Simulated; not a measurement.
# Photoemission of C(111) with CHF2 on 25 % of the top atoms and H on the rest

What would XPS and angle-resolved spectra of C(111) with CHF2 on 25 % of the top atoms and H on the rest look like?

Method: DFT, PBE, plane-wave PAW, scalar-relativistic; PAW set soft_1, in the first sound run; inputs show where later runs differ.

### 1. Starting point

The cell holds 35 atoms: 2 F, 8 H and 25 C. Cell: a = 5.044 Å, b = 5.044 Å, c = 21.668 Å, α = 90.0°, β = 90.0°, γ = 60.0°. It derives from C. How the cell was made: terminated face; group: CHF2; share of top atoms: 0.25; rest: H; oxygen in back bonds: 0; lower face: H. Regions: ad, 7 atoms (1 C, 2 F and 4 H); L1, 4 atoms (4 C); L2, 4 atoms (4 C); L3, 4 atoms (4 C); mid, 4 atoms (4 C); rest, 12 atoms (8 C and 4 H). Vacuum lies along c.

### 2. Relaxation

The cut or typed positions aren't at rest, and spectra shift with geometry, so the relaxation comes first. 12 atoms are held to stand for the bulk. A dipole correction cancels the field between unlike faces.

Input file input.yaml:

```yaml
crystal:
  lattice:
    - [5.044499777, 0.0, 0.0]
    - [2.5222498885, 4.3686649563, 0.0]
    - [0.0, 0.0, 21.6679089229]
  atoms:
    - { symbol: F, position: [5.7994e-05, 0.254204333, 0.676941599] }
    - { symbol: F, position: [0.745738392, 5.6556e-05, 0.676941599] }
    - { symbol: H, position: [0.205607609, 0.79434781, 0.672933829] }
    - { symbol: C, position: [0.0, 0.0, 0.655977878] }
    - { symbol: H, position: [0.5, 0.0, 0.635209838] }
    - { symbol: H, position: [0.0, 0.5, 0.635209838] }
    - { symbol: H, position: [0.5, 0.5, 0.635209838] }
    - { symbol: C, position: [0.0, 0.0, 0.588135614] }
    - { symbol: C, position: [0.5, 0.0, 0.588135614] }
    - { symbol: C, position: [0.0, 0.5, 0.588135614] }
    - { symbol: C, position: [0.5, 0.5, 0.588135614] }
    - { symbol: C, position: [0.833333333, 0.333333333, 0.564374572] }
    - { symbol: C, position: [0.333333333, 0.333333333, 0.564374572] }
    - { symbol: C, position: [0.833333333, 0.833333333, 0.564374572] }
    - { symbol: C, position: [0.333333333, 0.833333333, 0.564374572] }
    - { symbol: C, position: [0.833333333, 0.333333333, 0.493091445] }
    - { symbol: C, position: [0.333333333, 0.333333333, 0.493091445] }
    - { symbol: C, position: [0.833333333, 0.833333333, 0.493091445] }
    - { symbol: C, position: [0.333333333, 0.833333333, 0.493091445] }
    - { symbol: C, position: [0.166666667, 0.166666667, 0.469330402] }
    - { symbol: C, position: [0.666666667, 0.166666667, 0.469330402] }
    - { symbol: C, position: [0.166666667, 0.666666667, 0.469330402] }
    - { symbol: C, position: [0.666666667, 0.666666667, 0.469330402] }
    - { symbol: C, position: [0.166666667, 0.166666667, 0.398047275] }
    - { symbol: C, position: [0.666666667, 0.166666667, 0.398047275] }
    - { symbol: C, position: [0.166666667, 0.666666667, 0.398047275] }
    - { symbol: C, position: [0.666666667, 0.666666667, 0.398047275] }
    - { symbol: C, position: [0.0, 0.0, 0.374286233] }
    - { symbol: C, position: [0.5, 0.0, 0.374286233] }
    - { symbol: C, position: [0.0, 0.5, 0.374286233] }
    - { symbol: C, position: [0.5, 0.5, 0.374286233] }
    - { symbol: H, position: [0.0, 0.0, 0.323058401] }
    - { symbol: H, position: [0.5, 0.0, 0.323058401] }
    - { symbol: H, position: [0.0, 0.5, 0.323058401] }
    - { symbol: H, position: [0.5, 0.5, 0.323058401] }
kpoints:
  mp_grid: { grid: [6, 6, 1] }
scf:
  occupations: { method: fermi_dirac, width: 0.02 }
  n_extra_bands: 25
hamiltonian:
  xc: pbe
  pseudopotentials: { kind: paw, paw: { folder: soft_1 } }
output:
  forces: true
  write_potential: true
  volumetric_format: []
efield:
  axis: 3
  dipole_correction: true
relax:
  f_tol: 0.03
  max_steps: 70
  constraints: [{ sites: [23, 24, 25, 26, 27, 28, 29, 30, 31, 32, 33, 34] }]
```

Command:

```console
> dft run input.yaml --threads 8 --pin off --max-ram 22528MiB --backend cpu --events-out ev --progress --plain --runs-dir out
```

Numbers of over 12 decimals in the logs are rounded to 6 here.

Output:

```text
scf.n_extra_bands = 25 over 61 filled bands (N_el = 122.0): the run solves 86 bands
Engine: dft, aarch64-unknown-linux-gnu
Pseudopotentials: kind: paw
Pseudopotential: F, paw, valence charge 7, recommended cutoff 420 eV (normal), soft_1/F.paw
Pseudopotential: H, paw, valence charge 1, recommended cutoff 420 eV (normal), soft_1/H.paw
Pseudopotential: C, paw, valence charge 4, recommended cutoff 420 eV (normal), soft_1/C.paw
Functional definition: PBE
  parameter kappa = 0.804
  parameter beta = 0.066725
  exchange = pbe_x(kappa = kappa, mu = beta*pi^2/3)
  correlation = pbe_c(beta = beta)
Crystal: 35 atoms, lattice volume = 477.512 Å³
Basis set: ecut = 420 eV, 9415 PW (Γ), exchange–correlation on 72×72×300 points (8 copies of the dense FFT grid, shifted against one another)
Bands: 86, of which v1, the nominal top of the filled ones, is band 61 counted from 1 (60 counted from 0)
Symmetry: 1 space group operations
Space group: P1 (ITA 1), of the structure as read, at distance tolerance 7.8e-5 Å
k-points: 20 of 36 (time reversal used)
Non-local potential: F, projectors of the file, l = 0: 2, l = 1: 2, l = 2: 1
Non-local potential: H, projectors of the file, l = 0: 2, l = 1: 1
Non-local potential: C, projectors of the file, l = 0: 2, l = 1: 2, l = 2: 1
PAW form: soft (Blöchl's): semilocal exchange-correlation on the pseudo side does not see the compensation charge
PAW one-centre angular grid: F, 110 points (default); XC on 64 Gauss nodes
PAW one-centre angular grid: H, 110 points (default); XC on 64 Gauss nodes
PAW one-centre angular grid: C, 110 points (default); XC on 64 Gauss nodes
Initial density: superposition of atomic densities (neutral atoms: chi_scale 0, normalization atom)
Initial wavefunctions: pseudopotential atomic-orbital guess
Functional: x = pbe(κ = 0.804, μ = 0.219515), c = pbe(β = 0.066725)
SCF iter   1: F=—  HF=-8025.321105 eV  |F-HF|=—  |Δ(HF+E_count)|=         —  Δρ=9.37e-2  dr2=3.59e1  ethr=3.10e-3  p=-0.000 e·Å  D=-3.10e-8 V/Å  ΔV_dip=0.00 eV  dr2_dipole=5.74e-3  V_vac-E_F(+/−)=7.10/7.10 eV  ⟨swp⟩=9.2  Hψ=10781  notcnv=0  defer=184
efield: sawtooth ramp at fractional position 0.9500 (placed from the atoms, in the widest stretch of the axis that holds none; the zero of the levels goes with the place), width 0.1000; the density the first Hamiltonian is built on has a dipole p = -0.000 e·Å; the dipole correction subtracts the counter field D = -3.10e-8 V/Å, which shifts the + side's vacuum level by +0.00 eV against the − side's; the planar-averaged density in the ramp window peaks in size at 2.2e-6 e/Å³
preconditioner: auto → Resta (q_TF=auto, 2.173 Å⁻¹)  ε∞=2.2  [insulator: Δε(μ)=6.071 eV  Ē_g=16.918 eV  σ=0.020 eV  W_gap=1.00  n_scr=80 (ndim 8)  ℏωp=18.8 eV  f_vac=0.539  D(μ)=0.00/eV (n_scr^D=0)  ε∞_Penn≈2.2  vacuum switching on, ρ_ref=2.1e-2 e/Å³]
SCF iter   2: F=—  HF=-8014.663721 eV  |F-HF|=—  |Δ(HF+E_count)|=    1.07e1  Δρ=4.44e-2  dr2=6.73e0  ethr=3.10e-3  p=-0.084 e·Å  D=-3.17e-2 V/Å  ΔV_dip=0.69 eV  dr2_dipole=8.31e-3  V_vac-E_F(+/−)=4.26/3.57 eV  ⟨swp⟩=6.0  Hψ=3741  notcnv=0  defer=378
SCF iter   3: F=—  HF=-8012.696159 eV  |F-HF|=—  |Δ(HF+E_count)|=    1.97e0  Δρ=8.38e-3  dr2=2.46e-1  ethr=3.10e-3  p=0.008 e·Å  D=2.97e-3 V/Å  ΔV_dip=-0.06 eV  dr2_dipole=1.35e-2  V_vac-E_F(+/−)=2.38/2.44 eV  ⟨swp⟩=11.7  Hψ=6054  notcnv=0  defer=382
SCF iter   4: F=—  HF=-8012.676672 eV  |F-HF|=—  |Δ(HF+E_count)|=   1.95e-2  Δρ=3.21e-3  dr2=2.84e-2  ethr=2.02e-4  p=-0.068 e·Å  D=-2.58e-2 V/Å  ΔV_dip=0.56 eV  dr2_dipole=2.98e-3  V_vac-E_F(+/−)=2.71/2.15 eV  ⟨swp⟩=9.2  Hψ=4101  notcnv=0  defer=393
SCF iter   5: F=—  HF=-8012.677782 eV  |F-HF|=—  |Δ(HF+E_count)|=   1.11e-3  Δρ=8.94e-4  dr2=2.82e-3  ethr=2.33e-5  p=-0.038 e·Å  D=-1.45e-2 V/Å  ΔV_dip=0.31 eV  dr2_dipole=2.95e-4  V_vac-E_F(+/−)=2.56/2.24 eV  ⟨swp⟩=7.4  Hψ=3465  notcnv=0  defer=393
SCF iter   6: F=—  HF=-8012.678821 eV  |F-HF|=—  |Δ(HF+E_count)|=   1.04e-3  Δρ=2.50e-4  dr2=2.23e-4  ethr=2.32e-6  p=-0.047 e·Å  D=-1.80e-2 V/Å  ΔV_dip=0.39 eV  dr2_dipole=2.30e-5  V_vac-E_F(+/−)=2.63/2.24 eV  ⟨swp⟩=5.3  Hψ=3032  notcnv=0  defer=376
SCF iter   7: F=—  HF=-8012.679042 eV  |F-HF|=—  |Δ(HF+E_count)|=   2.21e-4  Δρ=8.66e-5  dr2=2.69e-5  ethr=1.83e-7  p=-0.045 e·Å  D=-1.69e-2 V/Å  ΔV_dip=0.37 eV  dr2_dipole=2.91e-6  V_vac-E_F(+/−)=2.61/2.24 eV  ⟨swp⟩=2.6  Hψ=2937  notcnv=0  defer=370
SCF iter   8: F=-8012.679059 eV  HF=-8012.679060 eV  |F-HF|=7.05e-7  |Δ(HF+E_count)|=   1.82e-5  Δρ=2.89e-5  dr2=3.34e-6  ethr=1.84e-8  p=-0.046 e·Å  D=-1.73e-2 V/Å  ΔV_dip=0.37 eV  dr2_dipole=3.58e-7  V_vac-E_F(+/−)=2.61/2.24 eV  ⟨swp⟩=12.0  Hψ=16556  notcnv=0
SCF 1 converged in 8 iterations: F = -8012.679059 eV  dr2 = 3.34e-6
  greatest PAW one-centre occupation: 0.934 electrons in one spin orbital (limit 2), on the F atom at site 0 (counted from 0), in its partial waves of l = 0
relax step   1: F+E_penalty+E_count = -8012.67905908 eV  Δ(F+E_penalty+E_count) = +0.000e0 eV  max|allowed force component| = 4.295e0 eV/Å  Δτ_max = 0.0000 Å  (8 SCF iters, dr2 threshold 2.25e-5 eV, accepted)
Initial density: handed on by an earlier stage of this run
Initial wavefunctions: those handed on with the density
iter 1 solved again at ethr=2.67e-4 eV; its pass at ethr=3.10e-3 eV (dr2=3.26e-1 eV) is discarded
SCF iter   1: F=—  HF=-8014.079452 eV  |F-HF|=—  |Δ(HF+E_count)|=         —  Δρ=1.51e-2  dr2=3.19e-1  ethr=2.67e-4  p=-0.046 e·Å  D=-1.73e-2 V/Å  ΔV_dip=0.37 eV  dr2_dipole=2.76e-3  V_vac-E_F(+/−)=2.63/2.25 eV  ⟨swp⟩=4.0  Hψ=7996  notcnv=0  defer=376
efield: sawtooth ramp at fractional position 0.9500 (handed on by an earlier solve), width 0.1000; the density the first Hamiltonian is built on has a dipole p = -0.046 e·Å; the dipole correction subtracts the counter field D = -1.73e-2 V/Å, which shifts the + side's vacuum level by +0.37 eV against the − side's; the planar-averaged density in the ramp window peaks in size at 3.6e-6 e/Å³
preconditioner: auto → Resta (q_TF=auto, 2.173 Å⁻¹)  ε∞=2.4  [insulator: Δε(μ)=2.920 eV  Ē_g=16.073 eV  σ=0.020 eV  W_gap=1.00  n_scr=80 (ndim 8)  ℏωp=18.8 eV  f_vac=0.556  D(μ)=0.00/eV (n_scr^D=0)  ε∞_Penn≈2.4  vacuum switching on, ρ_ref=1.9e-2 e/Å³]
SCF iter   2: F=—  HF=-8014.052579 eV  |F-HF|=—  |Δ(HF+E_count)|=   2.69e-2  Δρ=7.45e-3  dr2=5.60e-2  ethr=2.62e-4  p=-0.077 e·Å  D=-2.92e-2 V/Å  ΔV_dip=0.63 eV  dr2_dipole=1.34e-3  V_vac-E_F(+/−)=2.89/2.26 eV  ⟨swp⟩=5.8  Hψ=2593  notcnv=0  defer=377
[...]
SCF iter   5: F=—  HF=-8014.478419 eV  |F-HF|=—  |Δ(HF+E_count)|=   2.28e-7  Δρ=5.57e-6  dr2=1.07e-7  ethr=1.10e-9  p=-0.154 e·Å  D=-5.82e-2 V/Å  ΔV_dip=1.26 eV  dr2_dipole=4.63e-9  V_vac-E_F(+/−)=3.51/2.25 eV  ⟨swp⟩=2.3  Hψ=2545  notcnv=0  defer=406
SCF iter   6: F=-8014.478419 eV  HF=-8014.478419 eV  |F-HF|=7.79e-10  |Δ(HF+E_count)|=   5.14e-9  Δρ=1.33e-6  dr2=6.27e-9  ethr=8.20e-11  p=-0.153 e·Å  D=-5.82e-2 V/Å  ΔV_dip=1.26 eV  dr2_dipole=6.04e-10  V_vac-E_F(+/−)=3.51/2.25 eV  ⟨swp⟩=10.0  Hψ=12066  notcnv=0
SCF 15 converged in 6 iterations: F = -8014.478419 eV  dr2 = 6.27e-9
relax step  15: F+E_penalty+E_count = -8014.47841863 eV  Δ(F+E_penalty+E_count) = -4.975e-4 eV  max|allowed force component| = 8.545e-3 eV/Å  Δτ_max = 0.0106 Å  (6 SCF iters, accepted)
NSCF: frozen V_eff on 20 k-points
the band table was solved once a step of the walk had ended and its energy, with any forces and stress, was formed, with the checks that follow a solve (12918 applications of the Hamiltonian). They found nothing against the state; the energy, forces and stress were not computed again (output.eigenvalues in the input reference)
WARN: The output density's exchange-correlation potential varies sharply where the density is thin. Do not read a vacuum level from v_tot or v_xc, or from such a field of the output density. On a cell that repeats whose density bears no net charge and no dipole along the vacuum's axis use v_es (v_loc + v_h of the components); under efield.dipole_correction with no amplitude use v_es + v_field, which holds any externa [...]
SCF converged after 6 iterations
Free energy (F): -8014.478419 eV
Harris-Foulkes:  -8014.478419 eV  (|F-HF|=7.79e-10)
Internal energy: -8014.478419 eV  (E = F + TS)
E sigma→0 (E₀):  -8014.478419 eV
Fermi energy:    2.932932 eV
Dipole field:    D = -0.058181 V/Å  (p = -0.153534 e·Å, saw-weighted, corrected)
Work function:   Φ+ = 3.5135 eV   Φ− = 2.2527 eV
Levels:          The Fermi level and band energies are counted from a zero that moves with the ramp; work functions are not
--- Per-component energies (eV) ---
  E_band       = -897.102209
  E_kinetic    = 2746.490524
  E_local      = -87853.491010  (includes V_loc(G=0)·N_el)
  E_nonlocal   = 753.113963
  E_hartree    = 42778.963294
  E_xc         = -1415.525516
  E_vxc        = -1758.836089  (∫ρ·V_xc dr)
  E_paw        = -2913.862958  (= ΣΔE_a)
  E_vpaw       = -344.135093  (= ΣTr[D̂ρ^β])
  E_aug_tail   = -0.006752  (compensation charges beyond the density's cutoff)
  E_efield     = 0.004466  (sawtooth field / dipole correction)
  E_vefield    = 1.832883  (∫n·V_field dr)
  E_ewald      = 37889.835571
  E_smearing   = -0.000000  (= −TS)
  E_closure    = -0.000000  (closes the sum)
  Σ components = -8014.478419   (vs F -8014.478419, Δ=0.00e0)
--- Forces (eV/Å), atoms counted from 1 ---
  atom   1  F      0.00528477    -0.00407761    -0.00812935
  atom   2  F     -0.00427334    -0.00397031    -0.00854475
  atom   3  H     -0.00033179    -0.00678988    -0.00267922
  atom   4  C     -0.00034301     0.00350857    -0.00076164
  atom   5  H     -0.00015749     0.00069106     0.00149450
  atom   6  H      0.00164033     0.00559104     0.00561516
  atom   7  H     -0.00174485     0.00570225     0.00581677
  atom   8  C     -0.00012073     0.00118230     0.00826063
  atom   9  C     -0.00021040     0.00003491     0.00327681
  atom  10  C     -0.00166613    -0.00038205    -0.00117942
  atom  11  C      0.00059022    -0.00116606    -0.00120687
  atom  12  C      0.00050482    -0.00003179    -0.00381816
  atom  13  C     -0.00042976    -0.00140140    -0.00040077
  atom  14  C      0.00067885    -0.00148519     0.00109101
  atom  15  C     -0.00067332     0.00129527     0.00061675
  atom  16  C      0.00015804    -0.00222153     0.00064277
  atom  17  C      0.00016925     0.00199489     0.00025186
  atom  18  C      0.00148026     0.00123836     0.00189567
  atom  19  C     -0.00149377     0.00122159    -0.00019282
  atom  20  C      0.00007624     0.00048491    -0.00194324
  atom  21  C      0.00039445     0.00110091    -0.00224205
  atom  22  C      0.00098008    -0.00103333     0.00107691
  atom  23  C     -0.00063179    -0.00071796    -0.00000229
  atom  24  C     -0.03600399    -0.00694270    -0.92341319
  atom  25  C      0.03609337    -0.00655041    -0.92381132
  atom  26  C      0.00007136     0.02246150    -0.97958442
  atom  27  C     -0.00001148    -0.00904486    -0.72865587
  atom  28  C      0.00000821     0.00014992     0.73909922
  atom  29  C     -0.00001462     0.00150314     0.80649069
  atom  30  C      0.00207797    -0.00110482     0.78868717
  atom  31  C     -0.00208167    -0.00110258     0.78866234
  atom  32  H      0.00000007     0.00055145     0.10630431
  atom  33  H      0.00000712    -0.00418783     0.10960759
  atom  34  H     -0.00487092     0.00171921     0.10889572
  atom  35  H      0.00487543     0.00175039     0.10889084
  max |Σ_I F_I| component: 1.11e-4 eV/Å
--- Band table (eV; the first three rows and the last of 20) ---
  k-point 0: bands = [... 57 lower, 0.4013, 0.4041, 1.4623, 1.4635, 4.3892, 5.4064, 5.9821, 6.5367, ... 21 higher]
  k-point 1: bands = [... 57 lower, 0.0925, 0.2357, 0.7516, 1.2039, 4.5520, 5.5764, 6.1642, 6.5780, ... 21 higher]
  k-point 2: bands = [... 57 lower, -0.8783, -0.6478, 0.0504, 0.5484, 5.0308, 6.0224, 6.5665, 6.6855, ... 21 higher]
  k-point 19: bands = [... 57 lower, -0.3964, -0.3361, -0.2399, -0.1979, 5.7659, 5.7850, 6.1249, 6.7026, ... 21 higher]
--- Relaxed structure (15 steps of the walk, 15 accepted, 0 SCFs on fresh bases) ---
  F+E_penalty+E_count = -8014.47841863 eV   max|allowed force component| = 8.545e-3 eV/Å
  atoms:
    - { symbol: F, position: [0.159772, 0.108354, 0.693706] }
    - { symbol: F, position: [0.731969, 0.107906, 0.693714] }
    - { symbol: H, position: [0.132322, 0.735811, 0.678649] }
    - { symbol: C, position: [0.012382, -0.024699, 0.663994] }
    - { symbol: H, position: [0.502181, -0.00436091, 0.636178] }
    - { symbol: H, position: [-0.00287108, 0.498841, 0.637337] }
    - { symbol: H, position: [0.504107, 0.498767, 0.637339] }
    - { symbol: C, position: [-0.000803898, 0.00162409, 0.590677] }
    - { symbol: C, position: [0.500605, -0.00120325, 0.586192] }
    - { symbol: C, position: [-0.000342347, 0.500539, 0.586841] }
    - { symbol: C, position: [0.499843, 0.500518, 0.586843] }
    - { symbol: C, position: [0.833296, 0.333432, 0.565224] }
    - { symbol: C, position: [0.333467, 0.333084, 0.564218] }
    - { symbol: C, position: [0.833590, 0.833534, 0.564806] }
    - { symbol: C, position: [0.332901, 0.833509, 0.564808] }
    - { symbol: C, position: [0.834203, 0.331600, 0.493365] }
    - { symbol: C, position: [0.333217, 0.333566, 0.492895] }
    - { symbol: C, position: [0.834758, 0.834076, 0.493210] }
    - { symbol: C, position: [0.331173, 0.834067, 0.493213] }
    - { symbol: C, position: [0.166532, 0.166617, 0.469320] }
    - { symbol: C, position: [0.666849, 0.166619, 0.469319] }
    - { symbol: C, position: [0.166629, 0.666736, 0.469173] }
    - { symbol: C, position: [0.666681, 0.666644, 0.469852] }
    - { symbol: C, position: [0.166667, 0.166666667, 0.398047] }
    - { symbol: C, position: [0.666667, 0.166666667, 0.398047] }
    - { symbol: C, position: [0.166667, 0.666666667, 0.398047] }
    - { symbol: C, position: [0.666667, 0.666666667, 0.398047] }
    - { symbol: C, position: [0.0, 0.0, 0.374286] }
    - { symbol: C, position: [0.5, 0.0, 0.374286] }
    - { symbol: C, position: [0.0, 0.5, 0.374286] }
    - { symbol: C, position: [0.5, 0.5, 0.374286] }
    - { symbol: H, position: [0.0, 0.0, 0.323058] }
    - { symbol: H, position: [0.5, 0.0, 0.323058] }
    - { symbol: H, position: [0.0, 0.5, 0.323058] }
    - { symbol: H, position: [0.5, 0.5, 0.323058] }
```

It took 3.2 min on 8 threads of Arm Neoverse V1, shared host; peak memory 2 GiB.

Relaxation path:

```tsv
step	energy less that of the first step (eV)	largest force component (eV/Å)
1	0.0000	4.2946
2	-1.3789	1.3480
3	-1.7098	0.6682
4	-1.7356	0.4001
5	-1.7388	0.1388
6	-1.7394	0.0299
7	-1.7394	0.0297
8	-1.7398	0.0467
9	-1.7434	0.1864
10	-1.7504	0.3282
11	-1.7542	0.8377
12	-1.7737	0.6696
13	-1.7978	0.1476
14	-1.7989	0.0720
15	-1.7994	0.0085
```

The atoms that moved most (Å):

```tsv
atom	dx	dy	dz	length
F1	0.438	-0.637	0.363	0.854
F2	0.203	0.471	0.363	0.629
H3	-0.517	-0.256	0.124	0.590
C4	0.000	-0.108	0.174	0.204
C8	0.000	0.007	0.055	0.056
H7	0.018	-0.005	0.046	0.050
H6	-0.017	-0.005	0.046	0.050
C9	0.000	-0.005	-0.042	0.042
```

This step gave:

* free energy: -8014.4784 eV
* Fermi energy: 2.933 eV
* symmetry operations: 1
* gap on the k-mesh: 2.926 eV
* ionisation potential, upper face: 4.983 eV
* upper vacuum level less the lowest empty level (Kohn–Sham affinity): 2.057 eV
* ionisation potential, lower face: 3.723 eV

The relaxation ends 51 meV an atom lower, with a largest force component of 0.0085 eV/Å on the free atoms.

(Part 1 of 4 ends here.)

[Logs are printed without paths, hosts, clocks, repeated set-up lines and the standing remarks that a program may print on its own settings, such as how far it seeks lower states.]

[Hosts, paths, dates, database ids (printed as entryN), source tags and the programs' standing remarks are cut or masked in the printed files.]

[Maps of the electrostatic potential energy from the program leave out the sawtooth potential of an applied field or a dipole correction, so their vacuum need not be flat; work functions include it.]
